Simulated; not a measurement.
H started in the widest void in rocksalt MgO, 65 atoms, charge −1

All numbers come from an electronic-structure code (PAW, plane waves, no spin–orbit coupling) at the single k point (¼, ¼, ¼) without its symmetry partners. The atoms were relaxed with PBEsol in a fixed cell; other functionals are single points on those atoms unless said otherwise. The valence top and gap of the host come from its small cell on a dense mesh, with the band extrema sought between the mesh points, lined up by the mean potential, PBEsol gap 4.62 eV, HSE06 gap 6.46 eV, r²SCAN gap 5.61 eV. The charge correction uses an assumed dielectric constant of 9.8.

Cell: a = 8.429 Å, b = 8.429 Å, c = 8.429 Å, α = 90.00°, β = 90.00°, γ = 90.00°.

Nearest atoms after relaxation, from the placed atom (for vacancies from the middle of the vacant sites): Mg at 1.77 Å, Mg at 1.78 Å, Mg at 1.78 Å, Mg at 1.78 Å, O at 2.08 Å, O at 2.08 Å, O at 2.08 Å, O at 2.09 Å.

Chemical potentials μ are those of reference phases of the elements at zero temperature by the same functional (the usual solids, diamond for C, grey Sn, and the molecules H2, N2, O2, F2, Cl2, Br2 and S8).

| functional | E(defect) − E(host) − Σ nμ + q·E_VBM (eV) | monopole (eV) | alignment (eV) | formation energy at E_F = VBM (eV) | moment (μB) | wall time, shared host |
| --- | --- | --- | --- | --- | --- | --- |
| PBEsol | 6.72 | 0.25 | -0.04 | 6.93 | 0 (no spin) | 36 s on 7 threads of Neoverse-V2 (relaxation) |
| HSE06 | 8.02 | 0.25 | -0.04 | 8.23 | 0 (no spin) | 3.7 min on 7 threads of Neoverse-V2 |
| r²SCAN | 7.27 | 0.25 | -0.03 | 7.49 | 0 (no spin) | 30 s on 7 threads of Neoverse-V2 |

How does the monopole term follow by hand for this cubic cell?

q²·α·e²/(4πε₀)/(2εL) with the Madelung constant α = 2.837 and e²/4πε₀ = 14.40 eV·Å: 1 × 2.837 × 14.40 / (2 × 9.8 × 8.429) = 0.25 eV.

HSE06 one-electron levels near the gap (the ten most localised at most), from the host's valence top, not corrected for the charge's images:

| level (eV) | spin | filling | atoms sharing it | element of the atom with most weight |
| --- | --- | --- | --- | --- |
| -0.08 | both | 2.00 | 29.1 | spread |
| -0.08 | both | 2.00 | 29.1 | spread |
| 2.82 | both | 2.00 | 4.9 | H |

r²SCAN one-electron levels near the gap (the ten most localised at most), from the host's valence top, not corrected for the charge's images:

| level (eV) | spin | filling | atoms sharing it | element of the atom with most weight |
| --- | --- | --- | --- | --- |
| -0.29 | both | 2.00 | 18.8 | O |
| -0.29 | both | 2.00 | 18.8 | O |
| -0.06 | both | 2.00 | 25.7 | spread |
| -0.06 | both | 2.00 | 25.8 | spread |
| 2.73 | both | 2.00 | 5.0 | H |

All elements are taken at their own reference at once; growth conditions shift these energies, within the limits that competing phases set.

One k point and a cell of this size can leave errors of several tenths of an eV in such numbers.
